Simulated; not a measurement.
Theory: DFT PBE, scalar-relativistic, plane waves, PAW. Several structures of In3F were relaxed, and the powder pattern of one of them was computed from 10° to 70° in 2θ (λ = 1.5406 Å; lines under 1 % are left out).

Cu Kα1 powder pattern (kinematic, no thermal factors).
| 2θ (°) | relative intensity |
| --- | --- |
| 21.64 | 32 |
| 30.80 | 100 |
| 37.96 | 16 |
| 44.11 | 73 |
| 49.65 | 7 |
| 54.76 | 25 |
| 59.57 | 8 |
| 64.16 | 11 |
| 68.56 | 4 |

Question: Which structure gives it?
1.

```cif
data_structure
_symmetry_space_group_name_H-M 'I4/mmm'
_symmetry_Int_Tables_number 139
_cell_length_a 4.9604
_cell_length_b 4.9604
_cell_length_c 7.3215
_cell_angle_alpha 90.000
_cell_angle_beta 90.000
_cell_angle_gamma 90.000
_cell_volume 180.15
loop_
_atom_site_label
_atom_site_type_symbol
_atom_site_symmetry_multiplicity
_atom_site_Wyckoff_symbol
_atom_site_fract_x
_atom_site_fract_y
_atom_site_fract_z
_atom_site_occupancy
In1 In 2 b 0.50000 0.50000 0.00000 1
In2 In 4 d 0.50000 0.00000 0.25000 1
F1 F 2 a 0.00000 0.00000 0.00000 1
```

2.

```cif
data_structure
_symmetry_space_group_name_H-M 'R-3c:H'
_symmetry_Int_Tables_number 167
_cell_length_a 6.7358
_cell_length_b 6.7358
_cell_length_c 14.6265
_cell_angle_alpha 90.000
_cell_angle_beta 90.000
_cell_angle_gamma 120.000
_cell_volume 574.71
loop_
_atom_site_label
_atom_site_type_symbol
_atom_site_symmetry_multiplicity
_atom_site_Wyckoff_symbol
_atom_site_fract_x
_atom_site_fract_y
_atom_site_fract_z
_atom_site_occupancy
In1 In 18 e 0.29385 0.29385 0.25000 1
F1 F 6 b 0.33333 0.66667 0.16667 1
```

3.

```cif
data_structure
_symmetry_space_group_name_H-M 'Pm-3m'
_symmetry_Int_Tables_number 221
_cell_length_a 4.5448
_cell_length_b 4.5448
_cell_length_c 4.5448
_cell_angle_alpha 90.000
_cell_angle_beta 90.000
_cell_angle_gamma 90.000
_cell_volume 93.88
loop_
_atom_site_label
_atom_site_type_symbol
_atom_site_symmetry_multiplicity
_atom_site_Wyckoff_symbol
_atom_site_fract_x
_atom_site_fract_y
_atom_site_fract_z
_atom_site_occupancy
In1 In 3 c 0.00000 0.50000 0.50000 1
F1 F 1 a 0.00000 0.00000 0.00000 1
```

4.

```cif
data_structure
_symmetry_space_group_name_H-M 'Im-3m'
_symmetry_Int_Tables_number 229
_cell_length_a 5.8019
_cell_length_b 5.8019
_cell_length_c 5.8019
_cell_angle_alpha 90.000
_cell_angle_beta 90.000
_cell_angle_gamma 90.000
_cell_volume 195.31
loop_
_atom_site_label
_atom_site_type_symbol
_atom_site_symmetry_multiplicity
_atom_site_Wyckoff_symbol
_atom_site_fract_x
_atom_site_fract_y
_atom_site_fract_z
_atom_site_occupancy
In1 In 6 b 0.50000 0.00000 0.00000 1
F1 F 2 a 0.00000 0.00000 0.00000 1
```

Answer: 4. Its strongest line, at 2θ = 30.80°, has d = λ/(2 sin θ) = 2.901 Å and is the (2 0 0) reflection of the conventional Im-3m cell with a = 5.802 Å. The others have their strongest lines at 35.4° (1); 32.3° (2); 34.1° (3).

The cells needn't be stable.
